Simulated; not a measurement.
All numbers below come from an electronic-structure code, DFT PBE, scalar-relativistic, plane waves, PAW. All cells share a 420 eV cutoff and Γ-centred k meshes spaced at most about 0.3 Å⁻¹ (about 0.25 or finer for metals, 2π included). No spin polarisation in the final relaxations.

These are static total energies at zero pressure.

Two forms of Sr2Ge2As were relaxed alike.

A.

```cif
data_structure
_symmetry_space_group_name_H-M 'P4mm'
_symmetry_Int_Tables_number 99
_cell_length_a 5.0919
_cell_length_b 5.0919
_cell_length_c 6.2975
_cell_angle_alpha 90.000
_cell_angle_beta 90.000
_cell_angle_gamma 90.000
_cell_volume 163.28
loop_
_atom_site_label
_atom_site_type_symbol
_atom_site_symmetry_multiplicity
_atom_site_Wyckoff_symbol
_atom_site_fract_x
_atom_site_fract_y
_atom_site_fract_z
_atom_site_occupancy
Sr1 Sr 2 c 0.50000 0.00000 0.00507 1
Ge1 Ge 2 c 0.50000 0.00000 0.50464 1
As1 As 1 b 0.50000 0.50000 0.32562 1
```

B.

```cif
data_structure
_symmetry_space_group_name_H-M 'Cmmm'
_symmetry_Int_Tables_number 65
_cell_length_a 4.2158
_cell_length_b 14.2502
_cell_length_c 4.3883
_cell_angle_alpha 90.000
_cell_angle_beta 90.000
_cell_angle_gamma 90.000
_cell_volume 263.63
loop_
_atom_site_label
_atom_site_type_symbol
_atom_site_symmetry_multiplicity
_atom_site_Wyckoff_symbol
_atom_site_fract_x
_atom_site_fract_y
_atom_site_fract_z
_atom_site_occupancy
Sr1 Sr 4 j 0.50000 0.87997 0.50000 1
Ge1 Ge 4 i 0.50000 0.69796 0.00000 1
As1 As 2 a 0.00000 0.00000 0.00000 1
```

Task: Which form is favoured at zero pressure, and by what margin per atom?

Result: B is lower, by 0.75 eV/atom. A has space group P4mm (No. 99), 32.7 Å³/atom and no gap on its mesh; B has space group Cmmm (No. 65), 26.4 Å³/atom and no gap. Counting Ge or Sr atoms around As (for each partner element, those within 1.25 times its shortest distance or 1.15 times the sum of covalent radii, where it is the nearest in units of that sum or under 1.3), A has As 8 and B has As 10. B holds Ge–Ge chains (shortest 2.58 Å); in A the shortest Ge–Ge distance is 3.60 Å. The denser one is the lower, and pressure would at first widen the difference. Both come from invented guesses. A third cell relaxed alike, in P-3m1, lies 14 meV/atom below the lower of the two.

A magnetic state wasn't ruled out in cells without spin, among them P4mm, Cmmm. Cells relaxed within their symmetry can be saddle points.

Timing: 3 of the runs behind this (PBE cell relaxation; inputs of 5 atoms) needed 2 to 4.5 min of wall time each, on one thread of Intel Xeon Platinum 8259CL (Skylake/Cascade Lake). Launch command: `dft run input.yaml --threads 1 --pin off --max-ram 2560MiB --backend cpu --events-out ev --progress --plain --runs-dir out`. The hosts were shared, so the times are rough. The program was a development build.
